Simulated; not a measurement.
Sc₃GaN₄, ordered on the wurtzite lattice (Cm) with 8 atoms a cell (no longer in that coordination), relaxed with r2SCAN. The symmetry is Cm (No. 8, monoclinic); conventional cell a = 11.146 Å, b = 3.553 Å, c = 6.324 Å, β = 124.5°, 12.90 Å³ an atom. Ga is surrounded by 4 N at 1.94–2.13 Å; Sc is surrounded by 5 N at 2.06–2.30 Å; N is surrounded by 4 Sc at 2.10–2.26 Å and 1 Ga at 2.13 Å; N is surrounded by 1 Ga at 1.94 Å and 4 Sc at 2.11–2.42 Å; Sc is surrounded by 5 N at 2.11–2.26 Å; Sc is surrounded by 5 N at 2.07–2.42 Å; N is surrounded by 4 Sc at 2.06–2.11 Å; N is surrounded by 2 Ga at 2.05 Å and 3 Sc at 2.22–2.30 Å.

```cif
data_structure
_symmetry_space_group_name_H-M 'Cm'
_symmetry_Int_Tables_number 8
_cell_length_a 11.1460
_cell_length_b 3.5529
_cell_length_c 6.3244
_cell_angle_alpha 90.000
_cell_angle_beta 124.516
_cell_angle_gamma 90.000
_cell_volume 206.36
loop_
_atom_site_label
_atom_site_type_symbol
_atom_site_symmetry_multiplicity
_atom_site_Wyckoff_symbol
_atom_site_fract_x
_atom_site_fract_y
_atom_site_fract_z
_atom_site_occupancy
Ga1 Ga 2 a 0.01008 0.00000 0.66849 1
Sc1 Sc 2 a 0.28255 0.00000 0.62364 1
N1 N 2 a 0.77871 0.00000 0.44209 1
N2 N 2 a 0.03714 0.00000 0.39077 1
Sc2 Sc 2 a 0.03267 0.50000 0.20596 1
Sc3 Sc 2 a 0.77379 0.00000 0.10143 1
N3 N 2 a 0.30272 0.00000 0.96882 1
N4 N 2 a 0.03235 0.50000 0.84880 1
```

3 runs of the program on this cell differ in the functional (and in the settings that go with it). Levels are in eV from each run's valence top; v1 is the last filled band, c1 the first empty one.

Run A, mean stress +2.6 GPa (compression positive):
```
point     v2     v1    c1    c2
    Γ  -1.50   0.00  1.47  3.07
    C  -1.31  -1.02  1.52  2.20
   Y₂  -1.45  -1.03  2.18  2.55
```

Run B, mean stress -0.8 GPa (compression positive):
```
point     v2     v1    c1    c2
    Γ  -1.67   0.00  2.54  4.33
    C  -1.51  -1.16  2.64  3.36
   Y₂  -1.64  -1.13  3.31  3.90
```

Run C, mean stress 0.0 GPa (compression positive):
```
point     v2     v1    c1    c2
    Γ  -1.53   0.00  1.87  3.49
    C  -1.35  -1.05  1.89  2.56
   Y₂  -1.47  -1.05  2.57  2.97
```

Problem. Match the runs to PBE, r2SCAN, HSE06.

Solution. A is PBE, B is HSE06, C is r2SCAN. In order of the gap: PBE 1.38, r2SCAN 1.75, HSE06 2.49 eV. The stress vanishes for r2SCAN, which relaxed the cell.

(Calculated; spin-unpolarised; the phase may be known or hypothetical.)

The stress of a hybrid is loosely converged in these runs.

The meshes of the hybrids are coarse, so their gaps aren't converged to the digits shown.

Wall time of the runs with 8 atoms in the input: PBE band structure, 20 s; r2SCAN single point, 32 s; r2SCAN relaxation, 88 s; PBE relaxation, 2.6 min; HSE06 single point, 2.9 min. They ran on 4 threads of Arm Neoverse V1. Launch command: `dft run input.yaml --threads 4 --pin off --max-ram 6451MiB --backend cpu --events-out ev --progress --plain --runs-dir out`. The times give a sense of scale, and aren't a controlled comparison. The hosts were shared with other jobs. The program was a development build.
